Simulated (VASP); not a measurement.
# C₃H₆: intrinsic reaction coordinate

C₃H₆, molecule in box, 9 atoms in the cell. PBE, intrinsic reaction coordinate; PAW potentials C, H (PBE set).

Path: methyl rotation in C3H6_Cs.

## Input

INCAR.step1:
```
SYSTEM = H2C
ALGO = Normal
EDIFF = 1E-7
EDIFFG = -0.005
ENCUT = 400
IBRION = 2
ISIF = 2
ISMEAR = 0
ISYM = 0
LASPH = .TRUE.
LCHARG = .FALSE.
LREAL = .FALSE.
LWAVE = .FALSE.
NELM = 100
NSW = 100
POTIM = 0.5
PREC = Normal
SIGMA = 0.01
```

INCAR.step2, as INCAR.step1 but for:
```
- EDIFFG = -0.005
- IBRION = 2
- ISIF = 2
- NSW = 100
- POTIM = 0.5
+ IBRION = 5
+ NFREE = 2
+ NSW = 1
+ POTIM = 0.015
```

INCAR.step3, as INCAR.step2 but for:
```
- EDIFF = 1E-7
- IBRION = 5
- NFREE = 2
- NSW = 1
- POTIM = 0.015
+ EDIFF = 1E-8
+ EDIFFG = -0.003
+ IBRION = 44
+ NSW = 300
```

INCAR.step4:
```
SYSTEM = H2C
ALGO = Normal
EDIFF = 1E-6
ENCUT = 400
IBRION = 40
IRC_DIRECTION = -1
IRC_STOP = 8
IRC_VNORM0 = 0.01
ISIF = 2
ISMEAR = 0
ISYM = 0
LASPH = .TRUE.
LCHARG = .FALSE.
LREAL = .FALSE.
LWAVE = .FALSE.
NELM = 100
NSW = 900
PREC = Normal
SIGMA = 0.01
```

INCAR.step5, as INCAR.step4 but for:
```
- IRC_DIRECTION = -1
+ IRC_DIRECTION = 1
```

KPOINTS:
```
k-points
0
Gamma
  1 1 1
```

POSCAR.step1:
```
H2C
1.0
   11.0000000000      0.0000000000      0.0000000000
    0.0000000000     10.5000000000      0.0000000000
    0.0000000000      0.0000000000      9.0000000000
C H
3 6
Direct
    0.6183793852      0.5120181711      0.5001476467
    0.5009893852      0.5449207426      0.5001476467
    0.3973751124      0.4523969330      0.5001476467
    0.6465493852      0.4128655997      0.5001476467
    0.6901530215      0.5828424568      0.5001476467
    0.4770602033      0.6455815997      0.5001476467
    0.4303658397      0.3542112187      0.5001476467
    0.3395766579      0.4656807426      0.5979720911
    0.3395766579      0.4656807426      0.4023232023
```

POSCAR.step2:
```
H2C
1.0
   11.0000000000      0.0000000000      0.0000000000
    0.0000000000     10.5000000000      0.0000000000
    0.0000000000      0.0000000000      9.0000000000
C H
3 6
Direct
    0.6183231954      0.5120872316      0.5003310157
    0.5009331954      0.5449898031      0.5003310157
    0.3973189227      0.4524659936      0.5003310157
    0.6464931954      0.4129346602      0.5003310157
    0.6900968318      0.5829115174      0.5003310157
    0.4770040136      0.6456506602      0.5003310157
    0.4002333436      0.3912458443      0.5984817183
    0.3098469785      0.5022202825      0.4993427262
    0.3997759717      0.3916922140      0.4015182817
```

POSCAR.step3:
```
H2C
1.0
   11.0000000000      0.0000000000      0.0000000000
    0.0000000000     10.5000000000      0.0000000000
    0.0000000000      0.0000000000      9.0000000000
C H
3 6
Direct
    0.6183231954      0.5120872316      0.5003310157
    0.5009331954      0.5449898031      0.5003310157
    0.3973189227      0.4524659936      0.5003310157
    0.6464931954      0.4129346602      0.5003310157
    0.6900968318      0.5829115174      0.5003310157
    0.4770040136      0.6456506602      0.5003310157
    0.4002333436      0.3912458443      0.5984817183
    0.3098469785      0.5022202825      0.4993427262
    0.3997759717      0.3916922140      0.4015182817

   -0.0003552894      0.0007893680      0.0352105353
   -0.0004715552      0.0006854960     -0.0440204726
    0.0009136013     -0.0005417868      0.0162615714
   -0.0002913272      0.0007741563      0.2251755834
   -0.0003290164      0.0007160946     -0.0802250025
   -0.0009524160      0.0004940340     -0.2478553071
    0.3251049009     -0.3544963561     -0.2571563876
   -0.0035702866     -0.0016837900      0.5384664517
   -0.3175833613      0.3542865190     -0.2532794943
```

POSCAR.step4:
```
H2C                                     
   1.00000000000000     
    11.0000000000000000    0.0000000000000000    0.0000000000000000
     0.0000000000000000   10.5000000000000000    0.0000000000000000
     0.0000000000000000    0.0000000000000000    9.0000000000000000
  C               H             
     3     6
Direct
     0.6188306389071688    0.5123642925857059    0.5003166259708551
     0.5014519656299724    0.5450312998554936    0.5001964650196763
     0.3966107425353662    0.4527063814897982    0.4999938141070764
     0.6477214633538851    0.4126749949675930    0.5002648991072285
     0.6905993978749237    0.5840875788889492    0.5004727847000501
     0.4783725442697758    0.6465108842173835    0.5002541849578681
     0.3988506441353932    0.3903043565510286    0.5982873621379834
     0.3086047455172802    0.5020680576761102    0.4999665236529251
     0.3989835260231742    0.3904503694326783    0.4015754872997035
 
 -0.41266189E-03  0.80065628E-03  0.42359855E-01
 -0.50113254E-03  0.88171984E-03 -0.52740774E-01
 -0.10895105E-03 -0.16824266E-02  0.18231563E-01
 -0.37703331E-03  0.97443412E-03  0.22452912E+00
 -0.39014036E-03  0.61428392E-03 -0.80014914E-01
 -0.89372503E-03  0.23869256E-03 -0.24759134E+00
  0.32370761E+00 -0.35133163E+00 -0.25862126E+00
 -0.11593977E-02 -0.32463937E-02  0.54026540E+00
 -0.31742669E+00  0.35376303E+00 -0.25309142E+00
```

Commands (each step's output is kept before the next begins):
```
cat potpaw_PBE.64/C/POTCAR potpaw_PBE.64/H/POTCAR > POTCAR
cp INCAR.step1 INCAR
cp POSCAR.step1 POSCAR
mpirun -np 4 vasp_gam > vasp.out
cp INCAR.step2 INCAR
cp POSCAR.step2 POSCAR
mpirun -np 4 vasp_gam > vasp.out
# the block under the positions in POSCAR is the starting axis: the most unstable mode of the Hessian, divided by the root of the mass
cp INCAR.step3 INCAR
cp POSCAR.step3 POSCAR
mpirun -np 4 vasp_gam > vasp.out
# POSCAR is the CONTCAR of the converged dimer run, with its unstable direction
cp INCAR.step4 INCAR
cp POSCAR.step4 POSCAR
mpirun -np 4 vasp_gam > vasp.out
# POSCAR is the CONTCAR of the converged dimer run, with its unstable direction
cp INCAR.step5 INCAR
mpirun -np 4 vasp_gam > vasp.out
```

## Result

- Barrier from the relaxed minimum (eV): 0.085

Energy along the reaction coordinate:

| Coordinate (Å) | Energy from the saddle (eV) |
|---|---|
| -1.546 | -0.085 |
| -1.398 | -0.084 |
| -1.243 | -0.078 |
| -1.024 | -0.064 |
| -0.861 | -0.050 |
| -0.697 | -0.036 |
| -0.549 | -0.024 |
| -0.394 | -0.013 |
| -0.171 | -0.002 |
| -0.040 | -0.000 |
| 0.059 | -0.000 |
| 0.199 | -0.003 |
| 0.399 | -0.013 |
| 0.548 | -0.024 |
| 0.694 | -0.036 |
| 0.845 | -0.049 |
| 0.997 | -0.062 |
| 1.214 | -0.076 |
| 1.389 | -0.083 |
| 1.543 | -0.085 |

VASP 6.6.1 took 1391 s on 4 cores (Intel Xeon 6975P-C (Granite Rapids)), a shared host.
